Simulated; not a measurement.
Start of a relaxation of LaGe₂:

```xyz
6
Lattice="3.2286 0.0000 0.0000 -1.6143 2.7961 0.0000 0.0000 0.0000 17.1933" Properties=species:S:1:pos:R:3 pbc="T T T"
La    1.6143    0.9320    1.6071
La    0.0000    1.8641   15.5863
Ge    1.6143    0.9320    7.2772
Ge    0.0000    1.8641    4.5997
Ge    1.6143    0.9320   12.5936
Ge    0.0000    1.8641    9.9161
```

Level of theory: DFT PBE, scalar-relativistic, plane waves, PAW. Cutoff 420 eV, Gaussian smearing, Γ-centred meshes. Cell and atoms relax first on a coarse mesh and then on a finer one. In between, the cell is made exact in the group found at 0.06 Å. In metals the finer mesh still leaves noise of several meV/atom or more. The steps can't lower the symmetry of their start. No spin polarisation.

A guess keeps its type if space group and coordination stay and the shape of the cell changes little (axis ratios within about 15 %, angles within 6°); the volume may change.

**Question.** Will the relaxed cell still be of the starting type?

**Answer.** It doesn't keep its type. The symmetry stays P-3m1 (No. 164). The volume per atom grows by 7.1 %, from 25.9 to 27.7 Å³. The shortest distance goes from 3.23 Å (Ge–Ge and La–La) to 2.59 Å (Ge–Ge). The ratio c/a of the conventional cell changes by a factor of 0.57. Counting neighbours within 15 % of an atom's shortest distance, the start has Ge 12, La 9 and the end Ge 3, La 4. In detail, at the end La is surrounded by 4 Ge at 3.12–3.28 Å and 9 La at 3.95–3.99 Å; Ge on its first site is surrounded by 3 Ge at 2.59 Å, 3 Ge at 3.25 Å and 1 La at 3.28 Å; Ge on its second site is surrounded by 3 Ge at 2.59 Å and 3 La at 3.12 Å.

```
CELL_PARAMETERS angstrom
3.99085 0.00000 0.00000
-1.99543 3.45618 0.00000
0.00000 0.00000 12.05335
ATOMIC_POSITIONS crystal
La 0.66667 0.33333 0.13311
La 0.33333 0.66667 0.86689
Ge 0.66667 0.33333 0.40519
Ge 0.33333 0.66667 0.30728
Ge 0.66667 0.33333 0.69272
Ge 0.33333 0.66667 0.59481
```

The last run used a 12×12×4 mesh (in the run's order of axes) for its 6-atom cell and Gaussian smearing of 0.10 eV. Symmetry constrained the relaxation, so the result can be a saddle point. Another cell of LaGe2 relaxed alike, in P6/mmm, lies 0.61 eV/atom lower, so this cell isn't the stable form at this level.

Wall-clock times, where recorded: PBE single point (6 atoms), 3.9 s; PBE cell relaxation (4 runs, 3 to 6 atoms), 63 s to 3.7 min each. They ran on one thread of Intel Xeon Platinum 8259CL (Skylake/Cascade Lake). Launch command: `dft run input.yaml --threads 1 --pin off --max-ram 2560MiB --backend cpu --events-out ev --progress --plain --runs-dir out`. The times give a sense of scale, and aren't a controlled comparison. The hosts were shared, and the program was a development build.
